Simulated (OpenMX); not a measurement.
**NbC in OpenMX: the effect of dispersion**

The system is NbC.

```
Nb C
1.0
     2.79005    0.00000    0.00000
     0.00000    2.79005    0.00000
     0.00000    0.00000    2.79005
Nb C
1 1
Direct
  0.00000 0.00000 0.00000
  0.50000 0.50000 0.50000
```

The cell was built by a generator and needn't be a form met in nature.

Alike in all runs:

| Quantity | Value |
| --- | --- |
| Program | OpenMX 3.8.5 |
| Task | single point |
| Functional | PBE |
| Potentials or basis | OpenMX 2013 PBE set, Nb7.0-s3p2d2, C6.0-s2p2d1, grid cutoff 400 Ry |
| k mesh | 7 × 7 × 7 |
| Occupations | fermi-dirac, width 0.05 eV |
| Spin | no spin polarisation |

```tsv
dispersion	pressure (GPa)
none	?
D3	-0.6
D3(BJ)	-3.6
D4	-1.0
```

What does the run with dispersion none give?

Pressure 4.0 GPa.

Caveats: the basis of atomic orbitals isn't converged, which shifts pressures, moduli and gaps; pairwise dispersion overbinds metals, which lowers pressure and volume (some runs).

Wall time of the runs with 2 atoms in the input: PBE single point, 82 s; PBE+D3 single point, 83 s; PBE+D3(BJ) single point, 83 s; PBE+D4 single point, 85 s. They ran on one thread of Arm Neoverse V2. The times give a sense of scale, and aren't a controlled comparison. The hosts were shared, so the times are rough.
